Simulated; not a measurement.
Input

```yaml
crystal:
  lattice:
    - [-1.5608515766, 1.5608515766, 1.5608515766]
    - [1.5608515766, -1.5608515766, 1.5608515766]
    - [1.5608515766, 1.5608515766, -1.5608515766]
  atoms:
    - { symbol: Zn, position: [0.0, 0.0, 0.0] }
hamiltonian:
  xc: rpbe
  pseudopotentials:
    kind: paw
    paw:
      Zn: "pseudopotentials/Zn.paw"
basis:
  ecutwfc: 420
  fft_grid_basis: typed
kpoints:
  mp_grid: { grid: [14, 14, 14], shift: [0, 0, 0] }
magnetization:
  spin_polarized: false
scf:
  occupations: { method: fermi_dirac, width: 0.1 }
relax:
  max_steps: 60
  f_tol: 0.01
  cell: {}
output:
  write_density: true
  write_potential: true
  elf: true
  volumetric_format: npy
```

Terminal output

```
Engine: dft, aarch64-unknown-linux-gnu
Pseudopotentials: kind: paw
Pseudopotential: Zn, paw, valence charge 12, recommended cutoff 420 eV (normal) 
Functional definition: RPBE
  parameter kappa = 0.804
  parameter beta = 0.06672455060314922
  exchange = rpbe_x(kappa = kappa, mu = beta*pi^2/3)
  correlation = pbe_c(beta = beta)
Crystal: 1 atoms, lattice volume = 15.211 Å³
Basis set: ecut = 420 eV, 321 PW (Γ), exchange–correlation on 40×40×40 points (8 copies of the dense FFT grid, shifted against one another)
Bands: 10, of which v1, the nominal top of the filled ones, is band 6 counted from 1 (5 counted from 0)
Symmetry: 48 space group operations
Space group: Im-3m (ITA 229), of the structure as read, at distance tolerance 2.5e-5 Å
k-points: 104 of 2744
Non-local potential: Zn, projectors of the file, l = 0: 2, l = 1: 2, l = 2: 3, l = 3: 1
PAW form: soft (Blöchl's): semilocal exchange-correlation on the pseudo side does not see the compensation charge
PAW frozen core: Zn, regenerated for the run's functional, and the local potential with it (the file was generated under x = pbe(κ = 0.804, μ = 0.2195149727645171), c = pbe(β = 0.06672455060314922))
PAW one-centre angular grid: Zn, 590 points (default); XC on 64 Gauss nodes
Initial density: superposition of atomic densities (neutral atoms: chi_scale 0, normalization atom), corrected by the library's trained network
Initial wavefunctions: pseudopotential atomic-orbital guess
Functional: x = rpbe, c = pbe(β = 0.06672455060314922)
SCF iter   1: F=—  HF=-3324.358147 eV  |F-HF|=—  |Δ(HF+E_count)|=         —  Δρ=8.62e-3  dr2=5.28e-3  ethr=1.77e-3  ⟨swp⟩=4.8  Hψ=6679  notcnv=0
SCF iter   2: F=—  HF=-3324.357706 eV  |F-HF|=—  |Δ(HF+E_count)|=   4.41e-4  Δρ=4.92e-3  dr2=2.34e-3  ethr=4.40e-5  ⟨swp⟩=2.0  Hψ=2893  notcnv=0  defer=2
SCF iter   3: F=—  HF=-3324.356382 eV  |F-HF|=—  |Δ(HF+E_count)|=   1.32e-3  Δρ=6.95e-4  dr2=4.55e-5  ethr=1.95e-5  ⟨swp⟩=2.0  Hψ=1573  notcnv=0  defer=2
SCF iter   4: F=—  HF=-3324.356412 eV  |F-HF|=—  |Δ(HF+E_count)|=   2.97e-5  Δρ=6.39e-4  dr2=3.07e-5  ethr=3.79e-7  ⟨swp⟩=2.0  Hψ=1670  notcnv=0  defer=2
SCF iter   5: F=—  HF=-3324.356402 eV  |F-HF|=—  |Δ(HF+E_count)|=   9.60e-6  Δρ=2.15e-4  dr2=3.90e-6  ethr=2.56e-7  ⟨swp⟩=2.2  Hψ=1591  notcnv=0  defer=2
SCF iter   6: F=—  HF=-3324.356401 eV  |F-HF|=—  |Δ(HF+E_count)|=   1.26e-6  Δρ=5.69e-5  dr2=2.79e-7  ethr=3.25e-8  ⟨swp⟩=2.5  Hψ=1677  notcnv=0  defer=2
SCF iter   7: F=-3324.356401 eV  HF=-3324.356401 eV  |F-HF|=2.93e-10  |Δ(HF+E_count)|=   9.39e-8  Δρ=1.63e-6  dr2=2.37e-10  ethr=8.33e-10  ⟨swp⟩=7.7  Hψ=5576  notcnv=0
SCF 1 converged in 7 iterations: F = -3324.356401 eV  dr2 = 2.37e-10
...
iter 1 solved again at ethr=1.21e-6 eV; its pass at ethr=3.10e-3 eV (dr2=1.46e-4 eV) is discarded
SCF iter   1: F=—  HF=-3324.365411 eV  |F-HF|=—  |Δ(HF+E_count)|=         —  Δρ=8.54e-4  dr2=3.02e-6  ethr=1.21e-6  ⟨swp⟩=2.1  Hψ=9042  notcnv=0
SCF iter   2: F=—  HF=-3324.365801 eV  |F-HF|=—  |Δ(HF+E_count)|=   3.90e-4  Δρ=4.62e-4  dr2=3.24e-6  ethr=2.52e-8  ⟨swp⟩=2.0  Hψ=1659  notcnv=0
SCF iter   3: F=—  HF=-3324.365911 eV  |F-HF|=—  |Δ(HF+E_count)|=   1.10e-4  Δρ=1.73e-4  dr2=3.55e-7  ethr=2.52e-8  ⟨swp⟩=2.0  Hψ=1637  notcnv=0
SCF iter   4: F=—  HF=-3324.365928 eV  |F-HF|=—  |Δ(HF+E_count)|=   1.71e-5  Δρ=2.13e-5  dr2=4.75e-9  ethr=2.96e-9  ⟨swp⟩=2.0  Hψ=1656  notcnv=0
SCF iter   5: F=—  HF=-3324.365928 eV  |F-HF|=—  |Δ(HF+E_count)|=   2.85e-7  Δρ=8.32e-7  dr2=6.46e-11  ethr=3.96e-11  ⟨swp⟩=2.6  Hψ=1559  notcnv=0
SCF iter   6: F=-3324.365928 eV  HF=-3324.365928 eV  |F-HF|=1.55e-11  |Δ(HF+E_count)|=  1.91e-10  Δρ=1.70e-7  dr2=6.27e-13  ethr=1.00e-12  ⟨swp⟩=5.0  Hψ=3912  notcnv=0
SCF 5 converged in 6 iterations: F = -3324.365928 eV  dr2 = 6.27e-13
relax step   5: F+E_penalty+E_count = -3324.36592842 eV  Δ(F+E_penalty+E_count) = -6.681e-4 eV  max|allowed force component| = 0.000e0 eV/Å  Δτ_max = 0.0000 Å  P = -0.013 GPa  Ω = 16.112 Å³  stress off target by 1.33e-2 GPa  SCF on the basis re-selected at this cell (its energy is not comparable with the rows above)  (6 SCF iters)
basis re-selected at this cell: Δ(F+E_penalty+E_count) = -6.681e-4 eV, ΔP = -0.021 GPa vs the last step (what re-selecting the basis moved, of the pressure what is left beyond the Pulay correction that the steps carried, after the strain that the cell walked since its last selection, with what the two solves' SCF thresholds leave and, on support functions, any second-order correction that the steps lacked; it is no measure of the basis error at this ecutwfc). This SCF's stress stands 1.33e-2 GPa from its target on what of the cell is left free (relax.cell.stress_tol is 5.00e-2 GPa) and its largest allowed force component is 0.00e0 eV/Å (relax.f_tol is 1.00e-2 eV/Å): within both
SCF converged after 6 iterations
Free energy (F): -3324.365928 eV
Harris-Foulkes:  -3324.365928 eV  (|F-HF|=1.55e-11)
Internal energy: -3324.354034 eV  (E = F + TS)
E sigma→0 (E₀):  -3324.359981 eV
Entropy (-TS):   -0.011894 eV (-11.894 meV/atom)
Fermi energy:    10.420393 eV
--- Per-component energies (eV) ---
  E_band       = 42.733349
  E_kinetic    = 130.179142
  E_local      = -1568.821999  (includes V_loc(G=0)·N_el)
  E_nonlocal   = 611.317762
  E_hartree    = 657.074791
  E_xc         = -137.509978
  E_vxc        = -51.354495  (∫ρ·V_xc dr)
  E_paw        = -1830.841518  (= ΣΔE_a)
  E_vpaw       = -392.736266  (= ΣTr[D̂ρ^β])
  E_aug_tail   = -0.000344  (compensation charges beyond the density's cutoff)
  E_ewald      = -1185.677895
  E_core_change = -0.073995  (= ΣΔE_core)
  E_smearing   = -0.011894  (= −TS)
  E_closure    = -0.000000  (closes the sum)
  Σ components = -3324.365928   (vs F -3324.365928, Δ=0.00e0)
--- Forces (eV/Å), atoms counted from 1 ---
  atom   1  Zn     0.00000000    -0.00000000    -0.00000000
  max |Σ_I F_I| component: 5.14e-32 eV/Å
--- Stress (GPa, compression-positive) ---
       -0.013316       0.000000      -0.000000
       -0.000000      -0.013316       0.000000
       -0.000000      -0.000000      -0.013316
  P = ⅓ Tr σ = -0.0133 GPa (-0.133 kbar)
--- Band table (eV; the first three rows and the last of 104) ---
  k-point 0: bands = ["0.4342", "2.8108", "2.8108", "2.8108", "3.2701", "3.2701", "28.8148", "28.8148", "28.8148", "30.3882"]
  k-point 1: bands = ["0.5903", "2.7971", "2.8143", "2.8456", "3.2572", "3.2709", "26.6968", "27.7251", "28.1394", "29.2893"]
  k-point 2: bands = ["1.0451", "2.7586", "2.8307", "2.9445", "3.2290", "3.2735", "23.2272", "26.0363", "26.7168", "28.0527"]
  k-point 103: bands = ["2.3107", "2.3107", "3.5036", "3.5036", "3.5036", "14.5457", "14.5457", "14.5457", "17.5032", "18.7214"]
--- Relaxed structure (4 steps of the walk, 4 accepted, 1 SCFs on fresh bases) ---
  F+E_penalty+E_count = -3324.36592842 eV   max|allowed force component| = 0.000e0 eV/Å   (the final SCF, on the basis selected at the relaxed cell)
  cell:  # Å, volume = 16.1121 Å³
    - [-1.5911000634759624, 1.5911000634759624, 1.5911000634759624]
    - [1.5911000634759624, -1.5911000634759624, 1.5911000634759624]
    - [1.5911000634759624, 1.5911000634759624, -1.5911000634759624]
  atoms:
    - { symbol: Zn, position: [0.0, 0.0, 0.0] }
```

The RPBE relaxation behind this needed 3.7 s (wall time) on 2 threads (processor not recorded). The program was a development build.
